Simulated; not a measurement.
An input:

```yaml
crystal:
  lattice:
    - [6.318204216, 0.0, 0.0]
    - [0.0, 6.318204216, 0.0]
    - [0.0, 0.0, 6.318204216]
  atoms:
    - { symbol: Hg, position: [0.0, 0.0, 0.0] }
    - { symbol: Hg, position: [0.5, 0.5, 0.5] }
    - { symbol: Hg, position: [0.25, 0.0, 0.5] }
    - { symbol: Hg, position: [0.75, 1.0, 0.5] }
    - { symbol: Hg, position: [0.5, 0.25, 0.0] }
    - { symbol: Hg, position: [0.5, 0.75, 0.0] }
    - { symbol: Hg, position: [1.0, 0.5, 0.25] }
    - { symbol: Hg, position: [1.0, 0.5, 0.75] }
hamiltonian:
  xc: pbe
  pseudopotentials:
    kind: paw
    paw:
      Hg: "pseudopotentials/Hg.paw"
basis:
  ecutwfc: 420
  fft_grid_basis: typed
kpoints:
  mp_grid: { grid: [6, 6, 6], shift: [0, 0, 0] }
magnetization:
  spin_polarized: false
scf:
  occupations: { method: fermi_dirac, width: 0.1 }
```

Output

```
Engine: dft, x86_64-unknown-linux-gnu
Pseudopotentials: kind: paw
Pseudopotential: Hg, paw, valence charge 20, recommended cutoff 420 eV (normal) 
Functional definition: PBE
  parameter kappa = 0.804
  parameter beta = 0.06672455060314922
  exchange = pbe_x(kappa = kappa, mu = beta*pi^2/3)
  correlation = pbe_c(beta = beta)
Crystal: 8 atoms, lattice volume = 252.221 Å³
Basis set: ecut = 420 eV, 4945 PW (Γ)
Bands: 90, of which v1, the nominal top of the filled ones, is band 80 counted from 1 (79 counted from 0)
Symmetry: 48 space group operations
Space group: Pm-3n (ITA 223), of the structure as read, at distance tolerance 6.3e-5 Å
k-points: 20 of 216
Non-local potential: Hg, projectors of the file, l = 0: 3, l = 1: 2, l = 2: 2, l = 3: 1
PAW form: soft (Blöchl's): semilocal exchange-correlation on the pseudo side does not see the compensation charge
PAW one-centre angular grid: Hg, 590 points (default); XC on 64 Gauss nodes
Initial density: superposition of atomic densities (neutral atoms: chi_scale 0, normalization atom), corrected by the library's trained network
Initial wavefunctions: pseudopotential atomic-orbital guess
Functional: x = pbe(κ = 0.804, μ = 0.2195149727645171), c = pbe(β = 0.06672455060314922)
SCF iter   1: F=—  HF=-110507.604549 eV  |F-HF|=—  |Δ(HF+E_count)|=         —  Δρ=1.81e-3  dr2=1.01e-2  ethr=1.77e-3  ⟨swp⟩=5.1  Hψ=5852  notcnv=0  defer=1
SCF iter   2: F=—  HF=-110507.608316 eV  |F-HF|=—  |Δ(HF+E_count)|=   3.77e-3  Δρ=9.56e-4  dr2=2.95e-3  ethr=6.32e-6  ⟨swp⟩=2.0  Hψ=2993  notcnv=0  defer=1
SCF iter   3: F=—  HF=-110507.608151 eV  |F-HF|=—  |Δ(HF+E_count)|=   1.65e-4  Δρ=2.61e-4  dr2=2.06e-4  ethr=1.85e-6  ⟨swp⟩=2.1  Hψ=2709  notcnv=0  defer=1
SCF iter   4: F=—  HF=-110507.608263 eV  |F-HF|=—  |Δ(HF+E_count)|=   1.12e-4  Δρ=6.05e-5  dr2=8.37e-6  ethr=1.29e-7  ⟨swp⟩=2.0  Hψ=2732  notcnv=0  defer=1
SCF iter   5: F=—  HF=-110507.608065 eV  |F-HF|=—  |Δ(HF+E_count)|=   1.98e-4  Δρ=1.71e-5  dr2=7.66e-7  ethr=5.23e-9  ⟨swp⟩=2.0  Hψ=2746  notcnv=0  defer=1
SCF iter   6: F=-110507.608065 eV  HF=-110507.608065 eV  |F-HF|=2.33e-10  |Δ(HF+E_count)|=   3.84e-7  Δρ=4.66e-6  dr2=6.82e-8  ethr=6.25e-11  ⟨swp⟩=3.0  Hψ=4442  notcnv=0
SCF 1 converged in 6 iterations: F = -110507.608065 eV  dr2 = 6.82e-8
SCF converged after 6 iterations
Free energy (F): -110507.608065 eV
Harris-Foulkes:  -110507.608065 eV  (|F-HF|=2.33e-10)
Internal energy: -110507.601518 eV  (E = F + TS)
E sigma→0 (E₀):  -110507.604792 eV
Entropy (-TS):   -0.006547 eV (-0.818 meV/atom)
Fermi energy:    9.716905 eV
--- Per-component energies (eV) ---
  E_band       = -3790.902332
  E_kinetic    = 4838.659679
  E_local      = -23608.634556  (includes V_loc(G=0)·N_el)
  E_nonlocal   = 582.599149
  E_hartree    = 10024.776355
  E_xc         = -1761.763375
  E_vxc        = -2094.777969  (∫ρ·V_xc dr)
  E_paw        = -79566.725574  (= ΣΔE_a)
  E_vpaw       = -3558.323794  (= ΣTr[D̂ρ^β])
  E_aug_tail   = 0.007448  (compensation charges beyond the density's cutoff)
  E_ewald      = -21016.520644
  E_smearing   = -0.006547  (= −TS)
  E_closure    = -0.000000  (closes the sum)
  Σ components = -110507.608065   (vs F -110507.608065, Δ=0.00e0)
```

Run time: the run behind this (8 atoms in its input) took 13 s (wall time) on 2 threads (processor not recorded). The program was a development build.
